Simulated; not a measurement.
Structure: SnGeO₄ on the sites of the rutile structure (relaxed group P-42_1m), at its r2SCAN minimum. The symmetry is P-42_1m (No. 113, tetragonal); conventional cell a = 4.584 Å, c = 6.084 Å, 10.65 Å³ an atom. Sn is surrounded by 6 O at 2.03–2.06 Å; O is surrounded by 1 Ge at 1.90 Å and 2 Sn at 2.03–2.06 Å; Ge is surrounded by 6 O at 1.90–1.94 Å; O is surrounded by 2 Ge at 1.90–1.94 Å and 1 Sn at 2.05 Å.

```
Sn O Ge
1.0
     4.58390    0.00000    0.00000
     0.00000    4.58390    0.00000
     0.00000    0.00000    6.08422
Sn O Ge
2 8 2
Direct
  0.00000 0.50000 0.13127
  0.50000 0.00000 0.86873
  0.68648 0.81352 0.14195
  0.31352 0.18648 0.14195
  0.81352 0.31352 0.85805
  0.18648 0.68648 0.85805
  0.70064 0.79936 0.60911
  0.29936 0.20064 0.60911
  0.79936 0.29936 0.39089
  0.20064 0.70064 0.39089
  0.00000 0.50000 0.61806
  0.50000 0.00000 0.38194
```

4 runs of a plane-wave code on this cell differ in the functional (and in the settings that go with it). Levels are in eV from each run's valence top; v1 is the last filled band, c1 the first empty one.

Run A, mean stress +9.2 GPa (compression positive):

| point | v4 | v3 | v2 | v1 | c1 | c2 |
| --- | --- | --- | --- | --- | --- | --- |
| Γ | -1.51 | -0.76 | -0.76 | 0.00 | 1.18 | 5.44 |
| X | -1.09 | -1.09 | -0.63 | -0.63 | 4.38 | 4.38 |
| M | -1.06 | -1.06 | -0.98 | -0.98 | 4.30 | 4.30 |
| Z | -0.94 | -0.74 | -0.74 | -0.32 | 3.56 | 3.92 |
| R | -1.19 | -1.19 | -0.75 | -0.75 | 5.41 | 5.41 |
| A | -0.99 | -0.99 | -0.86 | -0.86 | 4.73 | 4.73 |

Run B, mean stress 0.0 GPa (compression positive):

| point | v4 | v3 | v2 | v1 | c1 | c2 |
| --- | --- | --- | --- | --- | --- | --- |
| Γ | -1.50 | -0.76 | -0.76 | 0.00 | 1.85 | 6.20 |
| X | -1.06 | -1.06 | -0.62 | -0.62 | 5.09 | 5.09 |
| M | -1.06 | -1.06 | -1.01 | -1.01 | 5.04 | 5.04 |
| Z | -0.96 | -0.74 | -0.74 | -0.32 | 4.26 | 4.60 |
| R | -1.21 | -1.21 | -0.75 | -0.75 | 6.18 | 6.18 |
| A | -1.02 | -1.02 | -0.85 | -0.85 | 5.49 | 5.49 |

Run C, mean stress -1.5 GPa (compression positive):

| point | v4 | v3 | v2 | v1 | c1 | c2 |
| --- | --- | --- | --- | --- | --- | --- |
| Γ | -1.34 | -0.69 | -0.69 | 0.00 | 3.71 | 8.27 |
| X | -0.91 | -0.91 | -0.58 | -0.58 | 7.12 | 7.12 |
| M | -1.07 | -1.07 | -1.02 | -1.02 | 7.06 | 7.06 |
| Z | -0.99 | -0.69 | -0.69 | -0.35 | 6.29 | 6.60 |
| R | -1.17 | -1.17 | -0.78 | -0.78 | 8.31 | 8.31 |
| A | -1.08 | -1.08 | -0.78 | -0.78 | 7.55 | 7.55 |

Run D, mean stress -1.4 GPa (compression positive):

| point | v4 | v3 | v2 | v1 | c1 | c2 |
| --- | --- | --- | --- | --- | --- | --- |
| Γ | -1.35 | -0.70 | -0.70 | 0.00 | 2.99 | 7.49 |
| X | -0.92 | -0.92 | -0.58 | -0.58 | 6.35 | 6.35 |
| M | -1.07 | -1.07 | -1.02 | -1.02 | 6.29 | 6.29 |
| Z | -0.98 | -0.70 | -0.70 | -0.35 | 5.52 | 5.83 |
| R | -1.17 | -1.17 | -0.77 | -0.77 | 7.53 | 7.53 |
| A | -1.08 | -1.08 | -0.78 | -0.78 | 6.78 | 6.78 |

Problem. Match the runs to PBE, r2SCAN, HSE06, PBE0.

Solution. A is PBE, B is r2SCAN, C is PBE0, D is HSE06. In order of the gap: PBE 1.18, r2SCAN 1.85, HSE06 2.99, PBE0 3.71 eV. The stress vanishes for r2SCAN, which relaxed the cell.

Simulation only: spin-unpolarised, and no claim that this is the phase found in nature.

Spin-orbit coupling is left out, which matters wherever the heavy atoms make up the band edges.

The stress of a hybrid is loosely converged in these runs.

The meshes of the hybrids are coarse, so their gaps aren't converged to the digits shown.

Wall-clock times with 12 atoms in the input: r2SCAN single point, 4.9 s; PBE band structure, 7.5 s; r2SCAN relaxation, 16 s; PBE relaxation, 19 s; HSE06 single point, 82 s; PBE0 single point, 84 s. They ran on one NVIDIA H100 GPU, with 2 threads of AMD EPYC 7R13 (Zen 3). This isn't a like-for-like benchmark. The hosts were shared with other jobs. The program was a development build.
